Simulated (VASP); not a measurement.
# SiRh: single point with r2SCAN

Crystal: SiRh.

```
Si Rh
1.0
     5.43794    0.00000    0.00000
     0.00000    3.14164    0.00000
     0.00000    0.00000    6.13749
Si Rh
4 4
Direct
  0.19000 0.25000 0.57000
  0.31000 0.75000 0.07000
  0.69000 0.25000 0.93000
  0.81000 0.75000 0.43000
  0.00500 0.25000 0.20000
  0.49500 0.75000 0.70000
  0.50500 0.25000 0.30000
  0.99500 0.75000 0.80000
```

The cell was built by a generator and needn't be a form met in nature.

```
Program             : VASP 6.6.1
Task                : single point
Functional          : r2SCAN
Potentials or basis : VASP PAW PBE potentials, release 64 (Si, Rh_pv)
Cutoff              : 520 eV
k mesh              : 4 × 6 × 3
Occupations         : fermi-dirac, width 0.1 eV
Spin                : no spin polarisation
```

| Quantity | Value |
| --- | --- |
| Pressure | 14.0 GPa |
| Largest force | 0.933 eV/Å |
| Band gap on the k mesh | none (metal or under the smearing width) |

Forces on the atoms (eV/Å):
```
Si  -0.674  0.000 -0.645
Si   0.674  0.000 -0.645
Si  -0.674  0.000  0.645
Si   0.674  0.000  0.645
Rh  -0.095  0.000  0.144
Rh   0.095  0.000  0.145
Rh  -0.095  0.000 -0.145
Rh   0.095  0.000 -0.144
```

Stress tensor (GPa, compression positive):
```
14.83  0.00  0.00
 0.00 12.60  0.00
 0.00  0.00 14.72
```

Levels at points of the mesh, in eV from the Fermi level:
| k point | band 35 | band 36 | band 37 | band 38 | band 39 | band 40 | band 41 | band 42 |
| --- | --- | --- | --- | --- | --- | --- | --- | --- |
| (0.00, 0.00, 0.00) | -1.51 | -1.30 | -1.18 | -0.30 | 0.65 | 1.74 | 2.97 | 3.81 |
| (0.50, 0.00, 0.00) | -1.35 | -1.35 | -1.30 | -1.30 | 2.53 | 2.53 | 4.23 | 4.23 |
| (0.00, 0.50, 0.00) | -0.82 | -0.82 | -0.30 | -0.30 | -0.01 | -0.01 | 1.61 | 1.61 |
| (0.50, 0.50, 0.00) | -0.56 | -0.56 | -0.20 | -0.20 | -0.20 | -0.20 | 2.85 | 2.85 |

It took 20 min on 1 thread of AMD EPYC 7571, on a shared host, peak memory 0.26 GiB.

Caveat: the PAW data sets were made with another functional, which shifts forces and pressure a little.
